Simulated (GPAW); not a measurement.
Runs of GPAW 26.7.0 on TiSe. The structure is cubic, space group Pm-3m (No. 221). Conventional cell: a = 3.204 Å, b = 3.204 Å, c = 3.204 Å, α = 90.00°, β = 90.00°, γ = 90.00°. Ti (site symmetry m-3m) has 8 Se at 2.77 Å as nearest neighbours. Se (site symmetry m-3m) is surrounded by 8 Ti at 2.77 Å. The cell was built by a generator and needn't be a form met in nature.

```csv
level,potentials or basis,k mesh,convergence,gap on the mesh (eV),pressure (GPa),relaxed volume (Å³/atom)
PBE+D3(BJ),"GPAW PAW data sets (gpaw-data 1.2.1), pw",8 × 8 × 8,density=1e-05 forces=0.0001,none,0.0,15.62
LDA,"the program's PAW data sets (release 1.2.1) made for this functional, pw",7 × 7 × 7,-,none,0.0,15.31
PBE,"GPAW PAW data sets (gpaw-data 1.2.1), pw",8 × 8 × 8,density=1e-05 forces=0.0001,none,-0.2,(b)
AM05,"PAW data sets generated in the run's folder for this functional, pw",7 × 7 × 7,-,none,0.0,15.64
SCAN,"GPAW PAW data sets (gpaw-data 1.2.1), pw",7 × 7 × 7,-,none,0.0,16.24
PW91,"PAW data sets generated in the run's folder for this functional, pw",7 × 7 × 7,-,none,0.1,-
PBE+D3(op),"GPAW PAW data sets (gpaw-data 1.2.1), pw",8 × 8 × 8,density=1e-05 forces=0.0001,none,0.1,15.98
PBE+D3,"GPAW PAW data sets (gpaw-data 1.2.1), pw",8 × 8 × 8,density=1e-05 forces=0.0001,none,0.2,(a)
```

Alike in all rows: task relaxation of cell and atoms; no spin polarisation; cell relaxed; cutoff (eV) 600; smearing fermi-dirac 0.05 eV.

Task: Estimate the missing entries.

Result: (a) 15.79; (b) 16.43.

Caveats: the real-space grid changes only in steps as the cell moves; pairwise dispersion overbinds metals, which lowers pressure and volume (some runs); the PAW data sets were made with another functional, which shifts forces and pressure a little (some runs); the relaxation stopped at its first step, so nothing moved (some runs).

A k mesh can miss the band edges, and the runs leave out spin-orbit coupling on Se.

A gap of «none» marks a metal or a gap under the smearing width.

Timing: 8 timed runs behind this (inputs of 2 atoms) took 4.9 to 36 s of wall time each (median 21 s), on one thread of AMD EPYC 9R45 (Zen 5) or Arm Neoverse V2. Among them: PW91 cell relaxation, 4.9 s; LDA cell relaxation, 12 s; AM05 cell relaxation, 13 s; SCAN cell relaxation, 24 s; PBE+D3 cell relaxation, 28 s; PBE+D3(BJ) cell relaxation, 36 s. The times give a sense of scale, and aren't a controlled comparison. The hosts were shared with other jobs, which can slow a run.
